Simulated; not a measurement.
Stability checks on a candidate for ZrTi3Si8

It was reached by relaxing an invented guess, and it needn't be the stable form of this composition.

All numbers below come from DFT PBE, scalar-relativistic, plane waves, PAW. Cutoff 420 eV, Γ-centred 6×6×8 mesh (12-atom cell), Gaussian smearing of 0.10 eV, no spin polarisation.

```
CELL_PARAMETERS angstrom
4.19671 -4.33945 0.00000
4.19671 4.33945 0.00000
0.00000 0.00000 4.88582
ATOMIC_POSITIONS crystal
Zr 0.50000 0.50000 0.00000
Ti 0.00000 0.50000 0.75182
Ti 0.50000 0.00000 0.24818
Ti 0.00000 0.00000 0.50000
Si 0.84489 0.33369 0.25694
Si 0.33369 0.84489 0.74306
Si 0.15511 0.66631 0.25694
Si 0.66631 0.15511 0.74306
Si 0.66936 0.66936 0.50000
Si 0.15687 0.15687 0.00000
Si 0.33064 0.33064 0.50000
Si 0.84313 0.84313 0.00000
```

Energies over the elements count from the elements' standard structures at the same level, with no fitted energy shifts.

Task: These tests were run: energy against the elements; phonons on a 1×1×2 q mesh; elastic tensor. What do they show?

Result:

| test | result |
| --- | --- |
| energy against the elements | −0.54 eV/atom |
| phonons on a 1×1×2 q mesh | no imaginary mode on the mesh |
| elastic tensor | least eigenvalue 70 GPa |

It fails none of these tests. Other phases of the system weren't compared here, so this isn't yet thermodynamic stability.

The run for the phonons used a 6×6×8 k mesh and Fermi–Dirac smearing of 0.15 eV. The run for the elastic tensor used a 6×6×8 k mesh and Fermi–Dirac smearing of 0.15 eV.

Wall time of the runs, where recorded: PBE single point (2 runs, 12 atoms), 2.1 to 8.6 s each; PBE cell relaxation (2 runs, 12 atoms), 12 to 45 s each; PBE phonon run, 8.3 min; PBE elastic-constant run (12 atoms), 13 min. They ran on 4 threads of AMD EPYC 9R45 (Zen 5). The times give a sense of scale, and aren't a controlled comparison. The hosts were shared with other jobs. The program was a development build.
